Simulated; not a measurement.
## Trial structures of SiSn7: starts and ends

Method: DFT PBE, scalar-relativistic, plane waves, PAW. All cells share a 420 eV cutoff and Γ-centred k meshes spaced about 0.3 Å⁻¹ or finer (0.25 for metals, 2π included). No spin polarisation in the final relaxations.

Each guess was relaxed in cell and atoms at zero pressure, within the symmetry of its start. These are static total energies at zero pressure. Coordination counts Sn atoms around Si (those within 1.25 times the shortest such distance or 1.15 times the sum of covalent radii, 1.27 where that leaves under three; a plus sign parts nearer from farther groups; the shortest distance is added where it exceeds 1.18 times the sum of covalent radii).

```csv
guess,made from,start group,V start (Å³/atom),end group,V end (Å³/atom),coordination at the end,gap on mesh (eV),E over the lowest end (meV/atom)
1,random cell,P6/mmm,26.0,?,?,?,?,?
2,Fe7Co type,Im-3m,27.1,Im-3m,26.1,Si 8+6 from 3.2 Å,0,145
3,a cell proposed by chemical analogy,P-43m,32.0,P-43m,34.4,Si 4,0,0
4,random cell,Pm-3m,32.1,Pm-3m,27.9,Si 6 from 3.0 Å,0,145
5,a cell proposed by chemical analogy,P-42m,25.2,P-42m,26.8,Si 4,0,76
6,a cell proposed by chemical analogy,P-4m2,25.2,P-4m2,27.0,Si 6 from 3.0 Å,0,94
```

Guess 1 as it starts:

```xyz
8
Lattice="6.5903 0.0000 0.0000 -3.2951 5.7073 0.0000 0.0000 0.0000 5.5312" Properties=species:S:1:pos:R:3 pbc="T T T"
Si    0.0000    0.0000    0.0000
Sn    3.2951    0.0000    2.7656
Sn   -1.6476    2.8537    2.7656
Sn    1.6476    2.8537    2.7656
Sn    0.0000    0.0000    2.7656
Sn    3.2951    0.0000    0.0000
Sn   -1.6476    2.8537    0.0000
Sn    1.6476    2.8537    0.0000
```

Task: Fill in the missing row: what does this guess relax into, and where does it rank?

Result: It ends in space group P6/mmm (No. 191), with a = 6.420 Å, c = 6.037 Å, 26.9 Å³/atom and no gap. It lies 96 meV/atom over the lowest end, within the noise of guess 6 and below guess 2. Counting Sn atoms around Si, this end has Si 8 from 3.0 Å and the lowest (guess 3) has Si 4.

```xyz
8
Lattice="6.4198 0.0000 0.0000 -3.2099 5.5597 0.0000 0.0000 0.0000 6.0367" Properties=species:S:1:pos:R:3 pbc="T T T"
Si    0.0000    0.0000    0.0000
Sn    3.2099    0.0000    3.0183
Sn   -1.6049    2.7799    3.0183
Sn    1.6049    2.7799    3.0183
Sn    0.0000    0.0000    3.0183
Sn    3.2099    0.0000    0.0000
Sn   -1.6049    2.7799    0.0000
Sn    1.6049    2.7799    0.0000
```

The zero of energy is the elements' standard structures at the same level; no fitted shifts are applied. The references include grey tin.

Task: Is the lowest end bound against the elements?

Result: No: its formation energy is +0.06 eV/atom. The separate elements lie lower, so it is unstable against them.

For metals, differences of a few meV/atom aren't resolved. The zero gap of P-43m may come from the functional, which often closes small gaps. With atoms moved at random, P-43m came back. Without a clear test, and held by symmetry: P-42m, P-4m2, P6/mmm, Im-3m and Pm-3m. A lower structure may well exist outside this small set. Some candidate types were left out of the draw beforehand, so a known form may be missing.

The open, four-coordinate P-43m end lies clearly below all the denser ones, as expected for group 14 elements whose s and p orbitals form directional, saturated bonds. In P6/mmm, silicon gains neighbours, but its contacts start at 3.0 Å, well beyond a normal Si-Sn single bond. Tin tolerates such dense metallic packing much better than silicon, so much of the energy penalty probably arises around the silicon site. Coordination number alone doesn't set the order, however: six-coordinate Pm-3m lies above eight-coordinate P6/mmm, and P-42m also has four-coordinate silicon yet lies 76 meV/atom up.

The positive formation energy fits the known poor mutual solubility of silicon and tin. Their size mismatch strains the tetrahedral network, while their similar electronegativities offer little ionic stabilisation in return. The missing gap in P-43m need not mean metallic bonding, since grey tin is itself a zero-gap semimetal with a covalent network. The static energy of this ordered cell doesn't settle whether a disordered alloy could form at finite temperature.

Time and hardware: 12 of the runs behind this (PBE cell relaxation; inputs of 8 atoms) needed 12 s to 6.2 min of wall time each (median 50 s), on one thread of Intel Xeon Platinum 8259CL (Skylake/Cascade Lake). Launch command: `dft run input.yaml --threads 1 --pin off --max-ram 2560MiB --backend cpu --events-out ev --progress --plain --runs-dir out`. The hosts were shared, and the program was a development build.
